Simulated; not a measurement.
The calculation used DFT PBE, scalar-relativistic, plane waves, PAW. Each cell gets a short relaxation within its symmetry: 420 eV, a coarse mesh through Γ, smearing of 0.2 eV, at most 16 steps to 0.08 eV/Å and 0.8 GPa. No spin polarisation. Energies are free energies per atom, good to about 0.1 eV/atom between metallic cells, end volumes are rough, and groups of ends are read at 0.1 Å.

Two unrelaxed guesses for CuW4:

A.

```
CELL_PARAMETERS angstrom
-1.57500 1.57500 7.86000
1.57500 -1.57500 7.86000
1.57500 1.57500 -7.86000
ATOMIC_POSITIONS crystal
Cu 0.00000 0.00000 0.00000
W 0.20000 0.20000 0.00000
W 0.60000 0.60000 0.00000
W 0.40000 0.40000 0.00000
W 0.80000 0.80000 0.00000
```

B.

```
CELL_PARAMETERS angstrom
3.32409 -3.98640 0.00000
3.32409 3.98640 0.00000
0.00000 0.00000 3.02902
ATOMIC_POSITIONS crystal
Cu 0.50000 0.50000 0.50000
W 0.73274 0.26726 0.50000
W 0.28356 0.28356 0.00000
W 0.71644 0.71644 0.00000
W 0.26726 0.73274 0.50000
```

Question: Which is lower as given, and which after relaxing?

Answer: As given, A is lower by 3.60 eV/atom. Relaxed, A is lower by 0.68 eV/atom, so the order holds. A goes from I4/mmm at 15.6 Å³/atom to I4/mmm at 15.4 Å³/atom and gains 0.06 eV/atom. B goes from Cmmm at 16.1 Å³/atom to Cmmm at 17.2 Å³/atom and gains 2.98 eV/atom. The closest pair in A goes from Cu–W and W–W at 2.73 Å to Cu–W at 2.68 Å. The closest pair in B goes from Cu–W at 1.86 Å to Cu–W at 2.43 Å. At the end: counting all near atoms (those within 1.25 times the shortest distance at each site; a plus sign parts nearer from farther groups; a slash parts the counts of unlike sites), A has Cu 10+4, W 14/9+5 and B has Cu 6, W 5/6+3. The lowest end among all the guesses of this search lies 0.17 eV/atom under the better of the two.

Spin–orbit coupling, which can matter for W, is left out.

Time and hardware: of two of the runs behind this (PBE cell relaxation; inputs of 5 atoms), the shorter needed 24 s of wall time and the longer 57 s, on one thread of Arm Neoverse V2. Launch command: `dft run input.yaml --threads 1 --pin off --max-ram 2560MiB --backend cpu --events-out ev --progress --plain --runs-dir out`. The hosts were shared, so the times are rough. The program was a development build.
